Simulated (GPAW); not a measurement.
The system is VAs.

```
V As
1.0
     3.06811    0.00000    0.00000
     0.00000    3.06811    0.00000
     0.00000    0.00000    3.06811
V As
1 1
Direct
  0.00000 0.00000 0.00000
  0.50000 0.50000 0.50000
```

The cell was built by a generator and needn't be a form met in nature.

Base run:

```yaml
Program: GPAW 26.7.0
Functional: r2SCAN
Potentials_or_basis: GPAW PAW data sets (gpaw-data 1.2.1)
Cutoff: 600 eV
Basis: pw
k_mesh: 7 × 7 × 7
Occupations: fermi-dirac, width 0.05 eV
Spin: collinear spin, ferromagnetic start
Starting_moments: "[2.0, 0.0] μB"
Hubbard_terms: V d U = 4 eV
```

Its results: band gap on the k mesh none (metal or under the smearing width); pressure 27.8 GPa; net moment 2.90 μB per cell; site moments V +2.68; As -0.20 μB.

Q: After a change of settings the same cell gave: band gap on the k mesh none (metal or under the smearing width); pressure 22.9 GPa; net moment 2.68 μB per cell; site moments V +2.54; As -0.22 μB. Which change was it?
A. hubbard terms from V d U = 4 eV to V d U = 2 eV
B. hubbard terms from V d U = 4 eV to V d U = 3 eV
C. k mesh from 7 × 7 × 7 to 9 × 9 × 9; hubbard terms from V d U = 4 eV to none

A: B.

Caveats: the PAW data sets were made with another functional, which shifts forces and pressure a little; the U is typed as a test and isn't derived for this compound.

Not every run made on this cell is shown here.

Timing: 9 timed runs behind this (inputs of 2 atoms) took 2.1 to 7.7 min of wall time each (median 2.3 min), on one thread of Arm Neoverse V1 or Intel Xeon at 2.5 GHz (Skylake/Cascade Lake). Of these: r2SCAN single point, 7.7 min. The hosts were shared, so the times are rough.
